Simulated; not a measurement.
Level of theory: DFT PBE, scalar-relativistic, plane waves, PAW. Settings: cutoff 420 eV, Γ-centred meshes spaced at most about 0.3 Å⁻¹, and about 0.25 Å⁻¹ or finer for metals (2π included), Gaussian smearing. No spin polarisation.

These are static total energies at zero pressure.

Question: Order these relaxed structures of Mo₅Rh by energy, lowest first, with the energy over the lowest of them.
A.

```cif
data_structure
_symmetry_space_group_name_H-M 'P4/mmm'
_symmetry_Int_Tables_number 123
_cell_length_a 3.1680
_cell_length_b 3.1680
_cell_length_c 9.3311
_cell_angle_alpha 90.000
_cell_angle_beta 90.000
_cell_angle_gamma 90.000
_cell_volume 93.65
loop_
_atom_site_label
_atom_site_type_symbol
_atom_site_symmetry_multiplicity
_atom_site_Wyckoff_symbol
_atom_site_fract_x
_atom_site_fract_y
_atom_site_fract_z
_atom_site_occupancy
Mo1 Mo 2 g 0.00000 0.00000 0.33054 1
Mo2 Mo 2 h 0.50000 0.50000 0.17066 1
Mo3 Mo 1 d 0.50000 0.50000 0.50000 1
Rh1 Rh 1 a 0.00000 0.00000 0.00000 1
```

B.

```cif
data_structure
_symmetry_space_group_name_H-M 'P4/nmm:1'
_symmetry_Int_Tables_number 129
_cell_length_a 3.1840
_cell_length_b 3.1840
_cell_length_c 18.4421
_cell_angle_alpha 90.000
_cell_angle_beta 90.000
_cell_angle_gamma 90.000
_cell_volume 186.96
loop_
_atom_site_label
_atom_site_type_symbol
_atom_site_symmetry_multiplicity
_atom_site_Wyckoff_symbol
_atom_site_fract_x
_atom_site_fract_y
_atom_site_fract_z
_atom_site_occupancy
Mo1 Mo 2 c 0.00000 0.50000 0.11511 1
Mo2 Mo 2 c 0.50000 0.00000 0.20213 1
Mo3 Mo 2 c 0.50000 0.00000 0.71458 1
Mo4 Mo 2 c 0.00000 0.50000 0.62671 1
Mo5 Mo 2 c 0.50000 0.00000 0.54354 1
Rh1 Rh 2 c 0.50000 0.00000 0.04527 1
```

Answer: B (0 meV/atom), A (95 meV/atom). Forms: B P4/nmm; A P4/mmm. Counting all near atoms (those within 1.25 times the shortest distance at each site; a plus sign parts nearer from farther groups; a slash parts the counts of unlike sites): B has Mo 14/8+6, Rh 14; A has Mo 8+6, Rh 8+6. Both come from invented guesses.

Cells relaxed within their symmetry can be saddle points. Some candidate types were left out of the draw beforehand, so a known form may be missing.
